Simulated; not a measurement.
SrHfO₃, cubic perovskite was relaxed with 4 functionals in a plane-wave code, cell and atoms free, the symmetry of the start kept (meshes: PBE 6×6×6, r2SCAN 6×6×6, PBEsol 6×6×6, LDA 6×6×6). Computed, not measured; no magnetism was allowed, and whether the structure is a known phase isn't checked.

The PBEsol result:
```
CELL_PARAMETERS angstrom
4.10581 0.00000 0.00000
0.00000 4.10581 0.00000
0.00000 0.00000 4.10581
ATOMIC_POSITIONS crystal
Sr 0.00000 0.00000 0.00000
Hf 0.50000 0.50000 0.50000
O 0.50000 0.50000 0.00000
O 0.50000 0.00000 0.50000
O 0.00000 0.50000 0.50000
```

It is cubic, Pm-3m (No. 221); a = 4.106 Å in the conventional setting, 13.84 Å³ an atom. Sr has 12 O at 2.90 Å; Hf has 6 O at 2.05 Å; O has 2 Hf at 2.05 Å and 4 Sr at 2.90 Å.

(1) Order the functionals by the relaxed volume, smallest first.
A. PBEsol
B. r2SCAN
C. PBE
D. LDA

(2) What lattice does LDA give?

(3) What lattice does r2SCAN give?

(4) Held at the r2SCAN cell, what mean stress do LDA and PBE find, and does its sign point to their own minimum?

## Answers

(1) D (13.47 Å³/atom), A (13.84 Å³/atom), B (13.97 Å³/atom), C (14.30 Å³/atom).

(2) a = 4.068 Å; the volume differs by -2.7 % from PBEsol's. Sr is surrounded by 12 O at 2.88 Å; Hf is surrounded by 6 O at 2.03 Å; O is surrounded by 2 Hf at 2.03 Å and 4 Sr at 2.88 Å.

(3) a = 4.118 Å; the volume differs by +0.9 % from PBEsol's. Sr has 12 O at 2.91 Å; Hf has 6 O at 2.06 Å; O has 2 Hf at 2.06 Å and 4 Sr at 2.91 Å.

(4) Yes. LDA -6.23 GPa, and its relaxed volume is -3.6 % from r2SCAN's; PBE +3.92 GPa, and its relaxed volume is +2.4 % from r2SCAN's. Compression counts positive, so a positive stress asks for a larger cell.

Wall times with 5 atoms in the input: LDA single point, 1.6 s; PBE band structure, 2.2 s; LDA relaxation, 5.7 s; PBEsol relaxation, 7.6 s; PBE relaxation, 9.1 s; r2SCAN relaxation, 9.8 s. They ran on 2 threads of AMD EPYC 7R13 (Zen 3). Launch command: `dft run input.yaml --threads 2 --pin off --max-ram 20275MiB --backend cpu --events-out ev --progress --plain --runs-dir out`. This isn't a like-for-like benchmark. The hosts were shared, so the times are rough. The program was a development build.
